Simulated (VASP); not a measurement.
# CuCl in VASP: relaxing the cell with several functionals

Aim: the equilibrium cell of CuCl built on the rocksalt prototype with PBE, PBEsol and LDA. This is a trial cell built on a prototype, not taken from a measured structure, and it needn't be the compound's ground state.

Program: VASP 6.6.1. PAW datasets, plane waves, zero pressure. Spin-unpolarised throughout. Whether this structure exists isn't addressed.

### Step 1. The structure to begin with

Space group Fm-3m (No. 225), cubic; conventional cell a = 4.765 Å, 13.52 Å³ an atom. Around Cu lie 6 Cl at 2.38 Å; around Cl lie 6 Cu at 2.38 Å.

The structure in full:

```cif
data_structure
_symmetry_space_group_name_H-M 'Fm-3m'
_symmetry_Int_Tables_number 225
_cell_length_a 4.7649
_cell_length_b 4.7649
_cell_length_c 4.7649
_cell_angle_alpha 90.000
_cell_angle_beta 90.000
_cell_angle_gamma 90.000
_cell_volume 108.19
loop_
_atom_site_label
_atom_site_type_symbol
_atom_site_symmetry_multiplicity
_atom_site_Wyckoff_symbol
_atom_site_fract_x
_atom_site_fract_y
_atom_site_fract_z
_atom_site_occupancy
Cu1 Cu 4 a 0.00000 0.00000 0.00000 1
Cl1 Cl 4 b 0.50000 0.00000 0.00000 1
```

### Step 2. Relaxing with PBE

Input file INCAR:

```
ENCUT = 600.000000
SIGMA = 0.020000
EDIFF = 1.00e-07
EDIFFG = -5.00e-03
GGA = PE
PREC = Accurate
IBRION = 2
ISIF = 3
ISMEAR = -1
NBANDS = 16
NELM = 120
NSW = 40
LASPH = .TRUE.
LCHARG = .FALSE.
LWAVE = .FALSE.
LREAL = .FALSE.
```

Input file KPOINTS:

```
KPOINTS created by Atomic Simulation Environment
0
Gamma
8 8 8
0 0 0
```

Input file POSCAR:

```
Cu Cl
 1.0000000000000000
     0.0000000000000000    2.3824619999999999    2.3824619999999999
     2.3824619999999999    0.0000000000000000    2.3824619999999999
     2.3824619999999999    2.3824619999999999    0.0000000000000000
 Cu  Cl
   1   1
Cartesian
  0.0000000000000000  0.0000000000000000  0.0000000000000000
  2.3824619999999999  2.3824619999999999  2.3824619999999999
```

The run uses the recommended PBE PAW datasets (18 valence electrons a neutral cell).

Command:

```bash
> mpirun -np 1 vasp_std
```

The first run moved the cell so far that it was started again from its end, on a fresh basis. The second run's POSCAR:

```
Cu Cl
 1.0000000000000000
     0.0000000000000000    2.5693014713094673    2.5693014713094673
     2.5693014713094673    0.0000000000000000    2.5693014713094673
     2.5693014713094673    2.5693014713094673    0.0000000000000000
 Cu  Cl
   1   1
Cartesian
  0.0000000000000000  0.0000000000000000  0.0000000000000000
  2.5693014713094673  2.5693014713094673  2.5693014713094673
```

The files below are the second run's.

Standard output, without the iteration lines:

```text
POSCAR found type information on POSCAR CuCl
 POSCAR found :  2 types and       2 ions
 LDA part: xc-table for (Slater+PW92), standard interpolation
 POSCAR, INCAR and KPOINTS ok, starting setup
 FFT: planning ... GRIDC
 FFT: planning ... GRID_SOFT
 FFT: planning ... GRID
 WAVECAR not read
 WARNING: random wavefunctions but no delay for mixing, default for NELMDL
 entering main loop
 curvature:   0.00 expect dE= 0.000E+00 dE for cont linesearch  0.000E+00
 search vector abs. value=  0.560E-05
 reached required accuracy - stopping structural energy minimisation
```

OSZICAR:

```text
N       E                     dE             d eps       ncg     rms          rms(c)
DAV:   1     0.117694459312E+03    0.11769E+03   -0.95081E+03   952   0.164E+03
DAV:   2     0.324410235954E+01   -0.11445E+03   -0.10485E+03  1000   0.289E+02
DAV:   3    -0.596704108229E+01   -0.92111E+01   -0.90782E+01  1248   0.823E+01
DAV:   4    -0.616253076162E+01   -0.19549E+00   -0.19529E+00  1072   0.112E+01
DAV:   5    -0.616939228326E+01   -0.68615E-02   -0.68605E-02  1384   0.233E+00    0.727E+00
DAV:   6    -0.603767437284E+01    0.13172E+00   -0.99413E-01  1208   0.240E+01    0.356E+00
DAV:   7    -0.599485167192E+01    0.42823E-01   -0.38505E-01   992   0.144E+01    0.234E+00
DAV:   8    -0.599013464705E+01    0.47170E-02   -0.12502E-02  1512   0.247E+00    0.711E-01
DAV:   9    -0.599008551269E+01    0.49134E-04   -0.25388E-03  1432   0.776E-01    0.125E-01
DAV:  10    -0.599006925034E+01    0.16262E-04   -0.16493E-04  1432   0.212E-01    0.585E-02
DAV:  11    -0.599009323630E+01   -0.23986E-04   -0.56198E-05  1480   0.142E-01    0.301E-02
DAV:  12    -0.599009276093E+01    0.47538E-06   -0.39720E-06  1360   0.237E-02    0.188E-02
DAV:  13    -0.599009281849E+01   -0.57564E-07   -0.18731E-06  1440   0.217E-02    0.360E-03
DAV:  14    -0.599009269956E+01    0.11893E-06   -0.13985E-07   696   0.548E-03    0.182E-03
DAV:  15    -0.599009265081E+01    0.48747E-07   -0.32220E-08   568   0.306E-03
   1 F= -.59900927E+01 E0= -.59900891E+01  d E =-.599009E+01
```

OUTCAR, selected sections:

```text
k-points           NKPTS =     29   k-points in BZ     NKDIM =     29   number of bands    NBANDS=     16

   NELECT =      18.0000    total number of electrons

   dimension x,y,z NGX =    30 NGY =   30 NGZ =   30
   dimension x,y,z NGXF=    60 NGYF=   60 NGZF=   60

  energy-cutoff  :      600.00
  volume of cell :       33.92
      direct lattice vectors                 reciprocal lattice vectors
     0.000000000  2.569301471  2.569301471    -0.194605423  0.194605423  0.194605423
     2.569301471  0.000000000  2.569301471     0.194605423 -0.194605423  0.194605423
     2.569301471  2.569301471  0.000000000     0.194605423  0.194605423 -0.194605423

 k-points in reciprocal lattice and weights: KPOINTS created by Atomic Simulation Env
   0.00000000  0.00000000  0.00000000       0.002
   0.12500000  0.00000000  0.00000000       0.016
   0.25000000  0.00000000  0.00000000       0.016
   0.37500000  0.00000000  0.00000000       0.016
   0.50000000  0.00000000  0.00000000       0.008
   0.12500000  0.12500000  0.00000000       0.012
   0.25000000  0.12500000  0.00000000       0.047
   0.37500000  0.12500000  0.00000000       0.047
[... 21 more k-points ...]

 E-fermi :   5.5536

 k-point     1 :       0.0000    0.0000    0.0000
  band No.  band energies     occupation
      1     -11.7537      2.00000
      2       1.8339      2.00000
      3       1.8339      2.00000
      4       1.8339      2.00000
      5       3.8398      2.00000
      6       3.8398      2.00000
      7       3.8398      2.00000
      8       3.8715      2.00000
      9       3.8715      2.00000
     10       5.6567      0.01148
     11      14.8556      0.00000
     12      14.8556      0.00000
     13      14.8556      0.00000
     14      17.8280      0.00000
     15      17.8280      0.00000
     16      17.8337      0.00000

 k-point     2 :       0.1250    0.0000    0.0000
  band No.  band energies     occupation
      1     -11.6545      2.00000
      2       0.9947      2.00000
      3       1.5944      2.00000
      4       1.5944      2.00000
      5       3.8946      2.00000
      6       3.8946      2.00000
      7       3.9311      2.00000
      8       4.1578      2.00000
      9       4.1578      2.00000
     10       6.4907      0.00000
     11      13.6794      0.00000
     12      14.6289      0.00000
     13      14.6289      0.00000
     14      16.1321      0.00000
     15      16.1321      0.00000
     16      17.5556      0.00000

 k-point     3 :       0.2500    0.0000    0.0000
  band No.  band energies     occupation
      1     -11.3987      2.00000
      2      -0.3906      2.00000
      3       1.1678      2.00000
      4       1.1678      2.00000
      5       4.0231      2.00000
      6       4.0231      2.00000
      7       4.0703      2.00000
      8       4.7173      2.00000
      9       4.7173      2.00000
     10       7.8713      0.00000
     11      12.2491      0.00000
     12      13.2561      0.00000
     13      13.2561      0.00000
     14      16.6256      0.00000
     15      16.6256      0.00000
     16      17.2481      0.00000

 k-point     4 :       0.3750    0.0000    0.0000
  band No.  band energies     occupation
      1     -11.1148      2.00000
      2      -1.4672      2.00000
      3       0.8439      2.00000
      4       0.8439      2.00000
      5       4.1568      2.00000
      6       4.1568      2.00000
      7       4.2340      2.00000
      8       5.2021      2.00000
      9       5.2021      2.00000
     10       8.5416      0.00000
     11      11.7339      0.00000
     12      12.0822      0.00000
     13      12.0822      0.00000
     14      17.6170      0.00000
     15      17.9957      0.00000
     16      17.9957      0.00000

[... the tables of k-points 5 to 29 left out ...]

  Total        0.0087942      0.0087942      0.0087942      0.0000000      0.0000000     -0.0000000
  in kB        0.4153675      0.4153675      0.4153675      0.0000000      0.0000000     -0.0000000
  external PRESSURE =       0.4153675 kB  Pullay stress =       0.0000000 kB

 POSITION                                       TOTAL-FORCE (eV/Angst)
 -----------------------------------------------------------------------------------
      0.00000      0.00000      0.00000         0.000000      0.000000      0.000000
      2.56930      2.56930      2.56930        -0.000000     -0.000000     -0.000000
 -----------------------------------------------------------------------------------
    total drift:                               -0.000000      0.000000      0.000000

  FREE ENERGIE OF THE ION-ELECTRON SYSTEM (eV)
  ---------------------------------------------------
  free  energy   TOTEN  =        -5.9900926508 eV

  energy  without entropy=       -5.9900856322  energy(sigma->0) =       -5.99008914
```

CONTCAR

```
Cu Cl
   1.00000000000000
     0.0000000000000000    2.5693014713094673    2.5693014713094673
     2.5693014713094673    0.0000000000000000    2.5693014713094673
     2.5693014713094673    2.5693014713094673    0.0000000000000000
  Cu              Cl
     1     1
Direct
     0.0000000000000000    0.0000000000000000    0.0000000000000000
     0.5000000000000000    0.5000000000000000    0.5000000000000000

  0.00000000E+00  0.00000000E+00  0.00000000E+00
  0.00000000E+00  0.00000000E+00  0.00000000E+00
```

It took 29 s on 1 MPI rank of Intel Xeon Platinum 8488C, shared host; peak memory 0.17 GiB.

|  | before | after | change |
| --- | --- | --- | --- |
| a (Å) | 4.765 | 5.139 | +7.84 % |
| volume (Å³/atom) | 13.523 | 16.961 | +25.42 % |
| shortest distance (Å) | 2.382 | 2.569 | +7.84 % |
| space group | Fm-3m | Fm-3m | same |

### Step 3. Relaxation with PBEsol

This run has another start. The cell comes from an earlier relaxation with PBE in another program.

Edit INCAR of step 2 so:

```diff
@@ -4,3 +4,3 @@
 EDIFFG = -5.00e-03
-GGA = PE
+GGA = PS
 PREC = Accurate
```

KPOINTS is that of step 2.

Input file POSCAR:

```
Cu Cl
 1.0000000000000000
     0.0000000000000000    2.5691621960613538    2.5691621960613533
     2.5691621960613538    0.0000000000000000    2.5691621960613533
     2.5691621960613538    2.5691621960613538   -0.0000000000000000
 Cu  Cl
   1   1
Cartesian
  0.0000000000000000  0.0000000000000000  0.0000000000000000
  2.5691621960613533  2.5691621960613533  2.5691621960613529
```

Command:

```bash
> mpirun -np 1 vasp_std
```

The first run moved the cell so far that it was started again from its end, on a fresh basis. The second run's POSCAR:

```
Cu Cl
 1.0000000000000000
    -0.0000000000000000    2.5046798360848754    2.5046798360848750
     2.5046798360848754    0.0000000000000000    2.5046798360848750
     2.5046798360848754    2.5046798360848754   -0.0000000000000000
 Cu  Cl
   1   1
Cartesian
  0.0000000000000000  0.0000000000000000  0.0000000000000000
  2.5046798360848754  2.5046798360848754  2.5046798360848750
```

The files below are the second run's.

Printed to the terminal (iteration lines stand in OSZICAR):

```text
POSCAR found type information on POSCAR CuCl
 POSCAR found :  2 types and       2 ions
 -----------------------------------------------------------------------------
|                                                                             |
|                                                                             |
|     You enforced a specific xc type in the INCAR file but a different       |
|     I HOPE YOU KNOW WHAT YOU ARE DOING!                                     |
|                                                                             |
 -----------------------------------------------------------------------------

 LDA part: xc-table for (Slater+PW92), standard interpolation
 POSCAR, INCAR and KPOINTS ok, starting setup
 FFT: planning ... GRIDC
 FFT: planning ... GRID_SOFT
 FFT: planning ... GRID
 WAVECAR not read
 WARNING: random wavefunctions but no delay for mixing, default for NELMDL
 entering main loop
 curvature:   0.00 expect dE= 0.000E+00 dE for cont linesearch  0.000E+00
 search vector abs. value=  0.108E-04
 bond charge predicted
 reached required accuracy - stopping structural energy minimisation
```

OSZICAR:

```text
N       E                     dE             d eps       ncg     rms          rms(c)
DAV:   1     0.113522512786E+03    0.11352E+03   -0.93570E+03   984   0.165E+03
DAV:   2     0.118296037487E+01   -0.11234E+03   -0.10221E+03  1040   0.285E+02
DAV:   3    -0.679301735543E+01   -0.79760E+01   -0.78610E+01  1168   0.770E+01
DAV:   4    -0.695806011793E+01   -0.16504E+00   -0.16487E+00  1096   0.105E+01
DAV:   5    -0.696355706026E+01   -0.54969E-02   -0.54968E-02  1296   0.207E+00    0.925E+00
DAV:   6    -0.684291822665E+01    0.12064E+00   -0.16944E+00  1120   0.327E+01    0.439E+00
DAV:   7    -0.676186464003E+01    0.81054E-01   -0.53866E-01  1008   0.195E+01    0.276E+00
DAV:   8    -0.675755142997E+01    0.43132E-02   -0.12239E-02  1512   0.179E+00    0.692E-01
DAV:   9    -0.675698734801E+01    0.56408E-03   -0.33667E-03  1232   0.137E+00    0.950E-02
DAV:  10    -0.675698147368E+01    0.58743E-05   -0.37079E-04  1360   0.290E-01    0.280E-02
DAV:  11    -0.675698994753E+01   -0.84738E-05   -0.31643E-05  1496   0.101E-01    0.272E-02
DAV:  12    -0.675698871512E+01    0.12324E-05   -0.22744E-06  1424   0.287E-02    0.134E-02
DAV:  13    -0.675698860994E+01    0.10518E-06   -0.84253E-07  1456   0.198E-02    0.148E-03
DAV:  14    -0.675698862450E+01   -0.14559E-07   -0.74375E-08   680   0.547E-03
   1 F= -.67569886E+01 E0= -.67569885E+01  d E =-.675699E+01
       N       E                     dE             d eps       ncg     rms          rms(c)
DAV:   1    -0.675719427236E+01   -0.20566E-03   -0.31583E-03   928   0.111E+00    0.115E-01
DAV:   2    -0.675704905525E+01    0.14522E-03   -0.13277E-03   944   0.909E-01    0.379E-02
DAV:   3    -0.675700095107E+01    0.48104E-04   -0.20618E-04   928   0.405E-01    0.191E-02
DAV:   4    -0.675699636863E+01    0.45824E-05   -0.16131E-05  1432   0.444E-02    0.936E-03
DAV:   5    -0.675699598410E+01    0.38453E-06   -0.93503E-07  1408   0.201E-02    0.289E-03
DAV:   6    -0.675699592302E+01    0.61082E-07   -0.20708E-07   960   0.389E-03
   2 F= -.67569959E+01 E0= -.67569958E+01  d E =-.729852E-05
```

Parts of OUTCAR:

```text
k-points           NKPTS =     29   k-points in BZ     NKDIM =     29   number of bands    NBANDS=     16

   NELECT =      18.0000    total number of electrons

   dimension x,y,z NGX =    28 NGY =   28 NGZ =   28
   dimension x,y,z NGXF=    56 NGYF=   56 NGZF=   56

  energy-cutoff  :      600.00
  volume of cell :       31.40
      direct lattice vectors                 reciprocal lattice vectors
     0.000000000  2.503943061  2.503943061    -0.199685052  0.199685052  0.199685052
     2.503943061 -0.000000000  2.503943061     0.199685052 -0.199685052  0.199685052
     2.503943061  2.503943061  0.000000000     0.199685052  0.199685052 -0.199685052

 k-points in reciprocal lattice and weights: KPOINTS created by Atomic Simulation Env
   0.00000000  0.00000000  0.00000000       0.002
   0.12500000  0.00000000  0.00000000       0.016
   0.25000000  0.00000000  0.00000000       0.016
   0.37500000  0.00000000  0.00000000       0.016
   0.50000000  0.00000000  0.00000000       0.008
   0.12500000  0.12500000  0.00000000       0.012
   0.25000000  0.12500000  0.00000000       0.047
   0.37500000  0.12500000  0.00000000       0.047
[... 21 more k-points ...]

 E-fermi :   6.4328

 k-point     1 :       0.0000    0.0000    0.0000
  band No.  band energies     occupation
      1     -11.4230      2.00000
      2       2.5036      2.00000
      3       2.5036      2.00000
      4       2.5036      2.00000
      5       4.3240      2.00000
      6       4.3240      2.00000
      7       4.3240      2.00000
      8       4.3657      2.00000
      9       4.3657      2.00000
     10       6.6084      0.00031
     11      15.6047      0.00000
     12      15.6047      0.00000
     13      15.6047      0.00000
     14      18.5716      0.00000
     15      18.8131      0.00000
     16      18.8131      0.00000

 k-point     2 :       0.1250    0.0000    0.0000
  band No.  band energies     occupation
      1     -11.3025      2.00000
      2       1.5486      2.00000
      3       2.1917      2.00000
      4       2.1917      2.00000
      5       4.3900      2.00000
      6       4.3900      2.00000
      7       4.4456      2.00000
      8       4.7323      2.00000
      9       4.7323      2.00000
     10       7.4991      0.00000
     11      14.3965      0.00000
     12      15.4151      0.00000
     13      15.4151      0.00000
     14      17.0629      0.00000
     15      17.0629      0.00000
     16      18.6176      0.00000

 k-point     3 :       0.2500    0.0000    0.0000
  band No.  band energies     occupation
      1     -10.9879      2.00000
      2      -0.0139      2.00000
      3       1.6761      2.00000
      4       1.6761      2.00000
      5       4.5439      2.00000
      6       4.5439      2.00000
      7       4.6111      2.00000
      8       5.4062      2.00000
      9       5.4062      2.00000
     10       8.8714      0.00000
     11      13.0876      0.00000
     12      14.0199      0.00000
     13      14.0199      0.00000
     14      17.4930      0.00000
     15      17.4930      0.00000
     16      18.2689      0.00000

 k-point     4 :       0.3750    0.0000    0.0000
  band No.  band energies     occupation
      1     -10.6307      2.00000
      2      -1.2419      2.00000
      3       1.2997      2.00000
      4       1.2997      2.00000
      5       4.7057      2.00000
      6       4.7057      2.00000
      7       4.8038      2.00000
      8       5.9769      2.00000
      9       5.9769      2.00000
     10       9.2526      0.00000
     11      12.7559      0.00000
     12      12.7559      0.00000
     13      12.9832      0.00000
     14      18.5925      0.00000
     15      18.9201      0.00000
     16      18.9201      0.00000

[... the tables of k-points 5 to 29 left out ...]

  Total       -0.0027827     -0.0027827     -0.0027827      0.0000000      0.0000000      0.0000000
  in kB       -0.1419947     -0.1419947     -0.1419947      0.0000000      0.0000000      0.0000000
  external PRESSURE =      -0.1419947 kB  Pullay stress =       0.0000000 kB

 POSITION                                       TOTAL-FORCE (eV/Angst)
 -----------------------------------------------------------------------------------
      2.50394      2.50394      0.00000        -0.000000      0.000000      0.000000
      2.50394      2.50394      2.50394         0.000000     -0.000000     -0.000000
 -----------------------------------------------------------------------------------
    total drift:                                0.000000      0.000000      0.000000

  FREE ENERGIE OF THE ION-ELECTRON SYSTEM (eV)
  ---------------------------------------------------
  free  energy   TOTEN  =        -6.7569959230 eV

  energy  without entropy=       -6.7569956518  energy(sigma->0) =       -6.75699579
```

CONTCAR

```
Cu Cl
   1.00000000000000
     0.0000000000000000    2.5039430607435667    2.5039430607435662
     2.5039430607435667   -0.0000000000000000    2.5039430607435662
     2.5039430607435667    2.5039430607435667    0.0000000000000000
  Cu              Cl
     1     1
Direct
     0.0000000000000000    0.0000000000000000    1.0000000000000000
     0.5000000000000000    0.5000000000000000    0.5000000000000000

  0.00000000E+00  0.00000000E+00  0.00000000E+00
  0.00000000E+00  0.00000000E+00  0.00000000E+00
```

It took 29 s on 1 MPI rank of Intel Xeon Platinum 8488C, shared host; peak memory 0.17 GiB.

The path of the relaxation:

| step | energy change (meV/atom) | largest force (eV/Å) | pressure (GPa) | volume (Å³/atom) |
| --- | --- | --- | --- | --- |
| 1 | 0.0 | 0.0000 | -0.06 | 15.713 |
| 2 | 0.0 | 0.0000 | -0.01 | 15.699 |

```
                       before   after   change
                a (Å)   5.138   5.008  -2.54 %
     volume (Å³/atom)  16.958  15.699  -7.42 %
shortest distance (Å)   2.569   2.504  -2.54 %
          space group   Fm-3m   Fm-3m     same
```

[end of part 1 of 2]
